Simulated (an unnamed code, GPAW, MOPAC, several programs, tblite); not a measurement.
**What cheap methods get right for SnSeS (a single layer)**

Aim: run SnSeS as a single layer in vacuum through methods of unlike cost and see what each gets.

Program: MOPAC, tblite, GPAW, the unnamed code (versions at each run). Level of theory: no spin polarisation, static lattice; gaps from single points on the cell relaxed beforehand with r²SCAN. These are calculated values, not measurements.

### 1 The system as given

Symmetry: P3m1, No. 156, trigonal system. Conventional cell: a = 3.754 Å, b = 3.754 Å, c = 29.876 Å, α = 90.00°, β = 90.00°, γ = 120.00°. Around Sn (site symmetry 3m) lie 3 S at 2.60 Å and 3 Se at 2.69 Å. S (site symmetry 3m) is surrounded by 3 Sn at 2.60 Å. Around Se (site symmetry 3m) lie 3 Sn at 2.69 Å.

Coordinates:

```cif
data_structure
_symmetry_space_group_name_H-M 'P3m1'
_symmetry_Int_Tables_number 156
_cell_length_a 3.7536
_cell_length_b 3.7536
_cell_length_c 29.8765
_cell_angle_alpha 90.000
_cell_angle_beta 90.000
_cell_angle_gamma 120.000
_cell_volume 364.55
loop_
_atom_site_label
_atom_site_type_symbol
_atom_site_symmetry_multiplicity
_atom_site_Wyckoff_symbol
_atom_site_fract_x
_atom_site_fract_y
_atom_site_fract_z
_atom_site_occupancy
Sn1 Sn 1 a 0.00000 0.00000 0.30294 1
S1 S 1 b 0.33333 0.66667 0.35117 1
Se1 Se 1 c 0.66667 0.33333 0.24961 1
```

The cell holds a single layer (1T monolayer (Janus)) with vacuum along c; the form is built, and need not be the compound's stable one.

**Question.** The methods are PM6, PM7, GFN1-xTB (tblite), GFN2-xTB (tblite), PBE/single-zeta, coarse PBE, GLLB-SC, PBE, r2SCAN. What gap does r2SCAN give on this cell, and which other methods (full PBE left aside) come nearest to r2SCAN and farthest in gap?

| quantity | value |
| --- | --- |
| r2SCAN | gap 1.34 eV |
| gap: nearest and farthest of the other methods | PBE/single-zeta (+0.12 eV), PM6 (+3.91 eV) |

In words: Among the 7 methods compared for the gap (full PBE left aside), PBE/single-zeta is nearest to r2SCAN and PM6 farthest. A minimal basis or a coarse cutoff and mesh shifts results by its own error, so closeness to r2SCAN can be chance. Cluster runs see only the k-points that fold onto the zone centre, so their gaps can miss the band edges. GLLB-SC is compared with its derivative discontinuity added. CPU times on this cell: r2SCAN, 52 s. r2SCAN is a yardstick, not the truth: it usually gives gaps below the measured ones. Spin-orbit coupling is left out throughout.

Hardware used for the timed runs behind this: 1 to 2 threads of Arm Neoverse V1. The hosts were shared with other jobs. The unnamed code was a development build.
